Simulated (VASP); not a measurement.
Wanted: the native input for a VASP 6.6.1 run.

```yaml
Task: single point
Functional: PBE
Dispersion: D3(BJ)
Potentials_or_basis: VASP PAW PBE potentials, release 64 (B, P)
Cutoff: 520 eV
k_mesh: 9 × 9 × 1
Occupations: gaussian, width 0.1 eV
Spin: no spin polarisation
Dipole_correction: yes
Further_INCAR_settings: ALGO = Fast; EDIFF = 1e-06; NBANDS = 11
```

The structure of BP lies in POSCAR:

```
BP
1.0
    3.2413774850      0.0000000000      0.0000000000
   -1.6206887425      2.8071152452      0.0000000000
    0.0000000000      0.0000000000     28.0000000000
B P
1 1
Direct
    0.3333333333      0.6666666667      0.5068214286
    0.6666666667      0.3333333333      0.4931785714
```

The cell was built by a generator and needn't be a form met in nature.

One way to write it, as run:

INCAR

```
ALGO = Fast ; DIPOL = 0.5 0.5 0.500
EDIFF = 1E-6 ; ENCUT = 520
GGA = PE ; IDIPOL = 3
ISIF = 2 ; ISMEAR = 0
IVDW = 12 ; LASPH = True
LCHARG = False ; LDIPOL = True
LREAL = False ; LWAVE = False
NBANDS = 11 ; NELM = 80
PREC = Accurate ; SIGMA = 0.1
```

KPOINTS

```
k-points
0
Gamma
  9 9 1
```

Potentials or basis: VASP PAW PBE potentials, release 64 (B, P).

Launch:

```console
$ cat potpaw_PBE.64/B/POTCAR potpaw_PBE.64/P/POTCAR > POTCAR
$ mpirun -np 1 vasp_std > vasp.out
```

Results of the run:

```yaml
Largest_force: 1.322 eV/Å
Band_gap_on_the_k_mesh: 1.16 eV, direct
Dispersion_energy_per_atom: -0.125 eV
```

Run time: 40 s on 1 thread of Intel(R) Xeon(R) Platinum 8488C (Sapphire Rapids) (shared host), peak memory 0.34 GiB.
